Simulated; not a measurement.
**6 guesses for ScIn2Sb3 and where they end**

Level of theory: DFT PBE, scalar-relativistic, plane waves, PAW. All cells share a 420 eV cutoff and Γ-centred k meshes spaced about 0.3 Å⁻¹ or finer (0.25 for metals, 2π included). No spin polarisation in the final relaxations.

Each guess was relaxed in cell and atoms at zero pressure, within the symmetry of its start. These are static total energies at zero pressure. Coordination counts Sb atoms around In and Sc (those within 1.25 times the shortest such distance or 1.15 times the sum of covalent radii, 1.27 where that leaves under three; a plus sign parts nearer from farther groups).

| guess | made from | start group | V start (Å³/atom) | end group | V end (Å³/atom) | coordination at the end | gap on mesh (eV) | E over the lowest end (meV/atom) |
| --- | --- | --- | --- | --- | --- | --- | --- | --- |
| 1 | random cell | P4mm | 32.7 | P4mm | 27.4 | Sc 8, In 3 | 0 | 51 |
| 2 | a cell proposed by chemical analogy | P3m1 | 29.9 | P3m1 | 33.4 | Sc 3+3, In 4 | 0.08 | 0 |
| 3 | TlAg3Te2 type | Cmmm | 27.7 | Cmmm | 28.1 | Sc 8, In 4+2 | 0 | 27 |
| 4 | a cell proposed by chemical analogy | I4/mmm | 25.4 | ? | ? | ? | ? | ? |
| 5 | a cell proposed by chemical analogy | I-4m2 | 31.0 | I-4m2 | 36.5 | Sc 4, In 4 | 0.36 | 37 |
| 6 | Ti2CuSb3 type | P-4m2 | 26.9 | P-4m2 | 27.3 | Sc 4+4, In 5 | 0 | 38 |

Guess 4 as it starts:

```cif
data_structure
_symmetry_space_group_name_H-M 'I4/mmm'
_symmetry_Int_Tables_number 139
_cell_length_a 4.1580
_cell_length_b 4.1580
_cell_length_c 17.6400
_cell_angle_alpha 90.000
_cell_angle_beta 90.000
_cell_angle_gamma 90.000
_cell_volume 304.98
loop_
_atom_site_label
_atom_site_type_symbol
_atom_site_symmetry_multiplicity
_atom_site_Wyckoff_symbol
_atom_site_fract_x
_atom_site_fract_y
_atom_site_fract_z
_atom_site_occupancy
Sc1 Sc 2 a 0.00000 0.00000 0.00000 1
In1 In 4 e 0.00000 0.00000 0.33333 1
Sb1 Sb 4 e 0.00000 0.00000 0.16667 1
Sb2 Sb 2 b 0.50000 0.50000 0.00000 1
```

Q: Predict the end of this guess and its energy over the lowest end.

A: It ends in Sc and In ordered on rock salt sites, space group I4/mmm (No. 139), with a = 4.237 Å, c = 18.879 Å, 28.2 Å³/atom and no gap. It lies 8 meV/atom over the lowest end, within the noise of guess 2 and below guess 3. Counting Sb atoms around In and Sc, this end has Sc 6, In 6 and the lowest (guess 2) has Sc 3+3, In 4.

```xyz
6
Lattice="-2.1186 2.1186 9.4394 2.1186 -2.1186 9.4394 2.1186 2.1186 -9.4394" Properties=species:S:1:pos:R:3 pbc="T T T"
Sc    0.0000    0.0000    0.0000
In    0.0000    0.0000    6.1310
In    0.0000    0.0000   12.7479
Sb    0.0000    0.0000    2.9957
Sb    0.0000    0.0000   15.8831
Sb    0.0000    0.0000    9.4394
```

Energies over the elements count from the elements' standard structures at the same level, with no fitted energy shifts.

Q: Is the lowest end bound against the elements?

A: Yes: its formation energy is −0.250 eV/atom. It lies below the elements, which doesn't yet make it stable against other compounds or structures.

The k mesh leaves some 4 meV/atom of noise in the energy of each metallic cell. Spin–orbit coupling, which can matter for Sb, is left out. Kohn–Sham gaps at this level usually fall short of measured ones. The missing spin–orbit coupling can work the other way here. With atoms moved at random, P3m1 came back. Without a clear test, and held by symmetry: I4/mmm, Cmmm, I-4m2, P-4m2 and P4mm. A lower structure may well exist outside this small set. Some candidate types were left out of the draw beforehand, so a known form may be missing.

Cost: 12 of the runs behind this (PBE cell relaxation; inputs of 6 atoms) needed 18 s to 3.1 min of wall time each (median 67 s), on one thread of AMD EPYC 9R45 (Zen 5). Launch command: `dft run input.yaml --threads 1 --pin off --max-ram 2560MiB --backend cpu --events-out ev --progress --plain --runs-dir out`. The hosts were shared with other jobs. The program was a development build.
